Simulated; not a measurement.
**Kick test of a cell of AlCu3**

It was reached by relaxing an invented guess, and it needn't be the stable form of this composition.

Computed with DFT PBE, scalar-relativistic, plane waves, PAW. Cutoff 420 eV; k points 8×6×8 on the computed 8-atom cell (Γ-centred); Gaussian smearing, width 0.10 eV; no spin polarisation.

The cell below (8 atoms, space group Pmmn (No. 59)) is relaxed within its symmetry.

```yaml
crystal:
  lattice:
    - [4.23235, 0.00000, 0.00000]
    - [0.00000, 5.17952, 0.00000]
    - [0.00000, 0.00000, 4.56270]
  atoms:
    - { symbol: Al, position: [0.50000, 0.50000, 0.66348] }
    - { symbol: Al, position: [0.00000, 0.00000, 0.33652] }
    - { symbol: Cu, position: [0.00000, 0.50000, 0.33554] }
    - { symbol: Cu, position: [0.50000, 0.00000, 0.66446] }
    - { symbol: Cu, position: [0.00000, 0.74903, 0.83746] }
    - { symbol: Cu, position: [0.50000, 0.75097, 0.16254] }
    - { symbol: Cu, position: [0.50000, 0.24903, 0.16254] }
    - { symbol: Cu, position: [0.00000, 0.25097, 0.83746] }
```

For the test it was strained at random (σ = 1.5 % a component), the atoms were moved at random (σ = 0.15 Å), and all was relaxed again on a coarse 6×6×4 mesh (in the run’s order of axes) with 0.20 eV smearing, with no symmetry imposed.

**Question.** What happens?

**Answer.** It returns, within 2 meV/atom of the unmoved cell on that mesh and with the same symmetry when read at 0.1 Å. No instability shows in this cell; modes of other wave vectors, which need another repeat, aren't tested.

Wall times with 8 atoms in the input, where recorded: PBE single point, 35 s; PBE cell relaxation (2 runs), 8.1 to 8.5 min each. They ran on one thread of Intel Xeon at 2.5 GHz (Skylake/Cascade Lake). Launch command: `dft run input.yaml --threads 1 --pin off --max-ram 2560MiB --backend cpu --events-out ev --progress --plain --runs-dir out`. The times give a sense of scale, and aren't a controlled comparison. The hosts were shared, so the times are rough. The program was a development build.
